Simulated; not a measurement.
## Structure optimisation: beryllium, A15

Theory: DFT, LDA (PW92), plane waves (420 eV) with PAW, scalar-relativistic. (PAW data from PBE, frozen cores regenerated.)

k-point mesh 6×6×6, Fermi-Dirac smearing 0.1 eV, no spin polarisation. Cell and atoms relax.

Starting structure:

```yaml
crystal:
  lattice:
    - [4.0186902025, 0.0, 0.0]
    - [0.0, 4.0186902025, 0.0]
    - [0.0, 0.0, 4.0186902025]
  atoms:
    - { symbol: Be, position: [0.0, 0.0, 0.0] }
    - { symbol: Be, position: [0.5, 0.5, 0.5] }
    - { symbol: Be, position: [0.25, 0.0, 0.5] }
    - { symbol: Be, position: [0.75, 0.0, 0.5] }
    - { symbol: Be, position: [0.5, 0.25, 0.0] }
    - { symbol: Be, position: [0.5, 0.75, 0.0] }
    - { symbol: Be, position: [0.0, 0.5, 0.25] }
    - { symbol: Be, position: [0.0, 0.5, 0.75] }
hamiltonian:
  xc: lda
  pseudopotentials:
    kind: paw
    paw:
      Be: "pseudopotentials/Be.paw"
basis:
  ecutwfc: 420
  fft_grid_basis: typed
kpoints:
  mp_grid: { grid: [6, 6, 6], shift: [0, 0, 0] }
magnetization:
  spin_polarized: false
scf:
  occupations: { method: fermi_dirac, width: 0.1 }
relax:
  max_steps: 60
  f_tol: 0.01
  cell: {}
```

Problem. The pressure at the start is -6.0 GPa. By how much does the volume change?

Solution. From 8.11 to 7.69 Å³ per atom, -5.1 %. The final cell has a = 3.948 Å.

Problem. How much energy does the relaxation gain?

Solution. 8.2 meV per atom.

Path of the relaxation (the plane waves are chosen anew near the end, which can shift the energy a little):

| step | E − E(final) (meV/atom) | V (Å³/atom) | P (GPa) | max force (eV/Å) |
| --- | --- | --- | --- | --- |
| 0 | 8.15 | 8.113 | -6.01 | 0.000 |
| 1 | 1.48 | 7.870 | -2.69 | 0.000 |
| 2 | -0.04 | 7.684 | 0.18 | 0.000 |
| 3 | -0.05 | 7.695 | 0.00 | 0.000 |
| 4 | 0.00 | 7.695 | -0.02 | 0.000 |

Run time: the run behind this (8 atoms in its input) needed 4.7 s of wall time on 2 threads (processor not recorded). The program was a development build.
